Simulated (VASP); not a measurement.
Input of a VASP 6.6.1 run:

Contents of INCAR:

```
SYSTEM = Al4C3
PREC = Accurate ; ENCUT = 520
EDIFF = 1E-6 ; ISMEAR = -1
SIGMA = 0.1 ; LREAL = .FALSE.
LASPH = .TRUE. ; NELM = 100
ALGO = Fast ; ISIF = 2
LWAVE = .FALSE. ; LCHARG = .FALSE.
GGA = PE ; NBANDS = 21
```

KPOINTS

```
regular mesh
0
G
  5 5 2
  0 0 0
```

The input POSCAR:

```
Al4C3
1.0
   -0.0464030000     -1.6148010000      2.7654700000
    0.6520630000     -1.5276670000     -2.7974790000
    8.3615960000      0.0862450000     -0.0868900000
Al C
4 3
Direct
    0.1751942853      0.4836886311      0.1281937181
    0.8975647618      0.7659103490      0.3966889692
    0.7046874095      0.4337241845      0.8736976908
    0.1728636311      0.2839208311      0.6105032008
    0.1748805672      0.4005437471      0.3464523071
    0.7939787635      0.5901791721      0.6382392781
   -0.0185319298      0.0048355229      0.9822330566
```

Potentials or basis: VASP PAW PBE potentials, release 64 (Al, C).

The run is started by

```bash
$ cat potpaw_PBE.64/Al/POTCAR potpaw_PBE.64/C/POTCAR > POTCAR
$ mpirun -np 1 vasp_std > vasp.out
```

Predict the largest force.

4.394 eV/Å.

Estimate the pressure.

27.3 GPa.

What does it give for the band gap on the k mesh?

1.38 eV, indirect (least direct gap 2.37 eV).

Forces on the atoms (eV/Å):
```
Al  -2.318 -1.811 -0.539
Al  -1.417  3.937  1.329
Al   0.109  0.831  0.020
Al  -0.571  3.019 -2.289
C    1.698 -3.874 -1.192
C    1.774 -2.335  2.270
C    0.726  0.234  0.402
```

Caveat: the k mesh is coarse (spacing up to 0.46 Å⁻¹), so the values aren't converged; so large a pressure means that the cell lies far from this level's equilibrium, or that cutoff or potentials fall short; an odd mesh through Γ misses points on the zone boundary, where band edges often lie; forces of over 1 eV/Å show positions far from the minimum, so gaps and moduli don't describe the material at rest.

Run time: the PBE single point behind this (7 atoms in its input) needed 22 s of wall time on one MPI rank of Intel Xeon Platinum 8488C (Sapphire Rapids). The host was shared, so the time is rough.
